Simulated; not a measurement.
Write a Python script for the program through its Python package that makes a comparison of enthalpies under pressure of two structures of LaH3. Settings (first run): r2SCAN, PAW, cutoff 550 eV, 11×11×11 k-points, Fermi-Dirac smearing of 0.1 eV.

The script, `transition_lah3.py`:
```python
'''Pressure at which two phases of LaH3 cross.'''

import warnings

import dft as az
import numpy as np


def reo3(a_site, b_site, a):
    return (
        az.Lattice.cubic(a)
        .space_group(221)
        .atom(a_site, [0, 0, 0])
        .atom(b_site, [0.5, 0, 0])
    )


def fe3al(a_site, b_site, a):
    return (
        az.Lattice.fcc(a)
        .space_group(225)
        .atom(a_site, [0, 0, 0])
        .atom(b_site, [0.5, 0.5, 0.5])
        .atom(b_site, [0.25, 0.25, 0.25])
        .primitive()
    )


def run_phase(name, crystal, pressure=0.0):
    calc = crystal.calculation()
    calc = calc.functional(az.Functional.R2SCAN)
    calc = calc.basis(550)
    calc = calc.kpoints(spacing=0.15)
    calc = calc.occupations('fermi_dirac', width=0.1)
    calc = calc.relax(force_tolerance=0.01, max_steps=40, cell=True, pressure=pressure)
    return calc.run()


def volume_per_atom(outcome):
    return abs(np.linalg.det(outcome.lattice.cell_ang)) / len(outcome.lattice.sites)

warnings.simplefilter('ignore')

phases = {}
phases['ReO3'] = reo3('La', 'H', 3.83)
phases['Fe3Al'] = fe3al('La', 'H', 5.57)

# H = E + PV, with 1 eV per cubic angstrom equal to 160.2 GPa
pressures = [0, 5, 10, 20]
enthalpy, volume = {name: [] for name in phases}, {name: [] for name in phases}
for p in pressures:
    for name, crystal in phases.items():
        o = run_phase(name, crystal, pressure=p)
        volume[name].append(volume_per_atom(o))
        enthalpy[name].append(o.report['energy_sigma0_ev'] / len(o.lattice.sites) + p * volume[name][-1] / 160.21766)
gap = np.array(enthalpy['Fe3Al']) - np.array(enthalpy['ReO3'])
rows = [(p, va, vb, 1000 * d) for p, va, vb, d in zip(pressures, volume['ReO3'], volume['Fe3Al'], gap)]
print('   P (GPa)  V ReO3 (A^3/atom)  V Fe3Al (A^3/atom)  H(Fe3Al) - H(ReO3) (meV/atom)')
for row in rows:
    print(f'{row[0]:10d}  {row[1]:17.3f}  {row[2]:18.3f}  {row[3]:+29.1f}')
crossings = [p0 - g0 * (p1 - p0) / (g1 - g0) for p0, p1, g0, g1 in zip(pressures, pressures[1:], gap, gap[1:]) if g0 * g1 < 0]
print('crossing near', [round(float(p), 1) for p in crossings], 'GPa') if crossings else print('no crossing in this range')
```

```console
$ python transition_lah3.py
   P (GPa)  V ReO3 (A^3/atom)  V Fe3Al (A^3/atom)  H(Fe3Al) - H(ReO3) (meV/atom)
         0             24.738              10.814                         -463.9
         5             21.639              10.232                         -854.9
        10             19.712               9.769                        -1186.5
        20             17.285               9.061                        -1748.8
no crossing in this range
```

At a fixed pressure a relaxation lowers the enthalpy F + PV, while F alone can rise. Only these two structures are compared, at zero temperature and with their symmetry kept; either may be hypothetical, and another phase may be lower than both. Differences under 10 to 15 meV an atom lie within the error of mesh and functional. The cells are prototypes set up for this calculation and needn't exist. Hardware and time: 6.9 min on 1 thread of Intel(R) Xeon(R) Platinum 8175M CPU @ 2.50GHz (Skylake/Cascade Lake), on a shared host, peak memory 0.77 GiB.
